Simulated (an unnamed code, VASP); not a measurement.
## C: VASP beside the unnamed code

The input INCAR:

```
PREC = Accurate
ENCUT = 600
EDIFF = 1E-7
ISMEAR = 0
SIGMA = 0.02
LREAL = F
LASPH = T
NELM = 80
ALGO = Normal
ISIF = 3
LWAVE = F
LCHARG = F
GGA = PE
IBRION = 2
NSW = 100
EDIFFG = -0.01
```

Contents of KPOINTS:

```
regular mesh
0
Gamma
  8 8 8
```

File POSCAR:

```
C
1.0
    0.0000000000      3.3466327938      3.3466327938
    3.3466327938      0.0000000000      3.3466327938
    3.3466327938      3.3466327938      0.0000000000
C
10
Direct
    0.2500000000      0.2500000000      0.2500000000
    0.8823744030      0.8823744030      0.8823744030
    0.8823744030      0.8823744030      0.3528767910
    0.8823744030      0.3528767910      0.8823744030
    0.3528767910      0.8823744030      0.8823744030
    0.6471232090      0.1176255970      0.1176255970
    0.1176255970      0.1176255970      0.6471232090
    0.1176255970      0.6471232090      0.1176255970
    0.1176255970      0.1176255970      0.1176255970
    0.7500000000      0.7500000000      0.7500000000
```

Input for the unnamed code:

```yaml
crystal:
  lattice:
    - [0.0, 3.3466327938, 3.3466327938]
    - [3.3466327938, 0.0, 3.3466327938]
    - [3.3466327938, 3.3466327938, 0.0]
  atoms:
    - { symbol: C, position: [0.25, 0.25, 0.25] }
    - { symbol: C, position: [0.882374403, 0.882374403, 0.882374403] }
    - { symbol: C, position: [0.882374403, 0.882374403, 0.352876791] }
    - { symbol: C, position: [0.882374403, 0.352876791, 0.882374403] }
    - { symbol: C, position: [0.352876791, 0.882374403, 0.882374403] }
    - { symbol: C, position: [0.647123209, 0.117625597, 0.117625597] }
    - { symbol: C, position: [0.117625597, 0.117625597, 0.647123209] }
    - { symbol: C, position: [0.117625597, 0.647123209, 0.117625597] }
    - { symbol: C, position: [0.117625597, 0.117625597, 0.117625597] }
    - { symbol: C, position: [0.75, 0.75, 0.75] }
basis:
  ecutwfc: 420
kpoints:
  mp_grid: { grid: [8, 8, 8] }
hamiltonian:
  xc: pbe
scf:
  occupations: { method: gaussian, width: 0.02 }
output:
  forces: true
  stress: true
  eigenvalues: true
  write_density: true
  write_potential: true
  elf: true
  volumetric_format: npy
relax:
  adjacent_minimum: "off"
  f_tol: 0.01
  max_steps: 80
  cell: { stress_tol: 0.05 }
```

Alike in both runs: task relaxation of cell and atoms; functional PBE; k mesh 8 × 8 × 8; occupations gaussian, width 0.02 eV; no spin polarisation.

```csv
,VASP,unnamed code
version,VASP 6.6.1,unnamed code
potentials or method,"VASP PAW PBE potentials, release 64 (C)","scalar-relativistic, plane waves, PAW"
plane-wave cutoff (eV),600,420
valence electrons in the cell,40,40
```

|  | VASP | unnamed code | unnamed code less VASP |
| --- | --- | --- | --- |
| gap on the k mesh at the Fermi level, each at its own relaxed structure (eV) | 2.23 | 2.24 | +0.009 |
| relaxed volume (Å³/atom) | 7.50 | 7.50 | +0.003 |
| relaxed cell length with the largest relative difference (Å) | 4.733 | 4.733 | +0.0005 |

Caveats: the relaxation stopped at its first step, so nothing moved. A k mesh can miss the band edges.

Time and hardware:

|  | VASP | unnamed code |
| --- | --- | --- |
| wall time | not given | 6.1 s |
| run on | 1 core | 1 thread |
| processor | Intel Xeon Platinum 8488C (Sapphire Rapids) | Intel Xeon 6975P-C (Granite Rapids) |
| launch command | `mpirun -np 1 vasp_std > vasp.out` | `dft run input.yaml --threads 1 --pin off --max-ram 2560MiB --backend cpu --events-out ev --progress --plain --runs-dir out` |

Each run was timed once on a shared host, so it is rough. The unnamed code's time covers its whole relaxation, of 3 steps. The unnamed code was a development build.
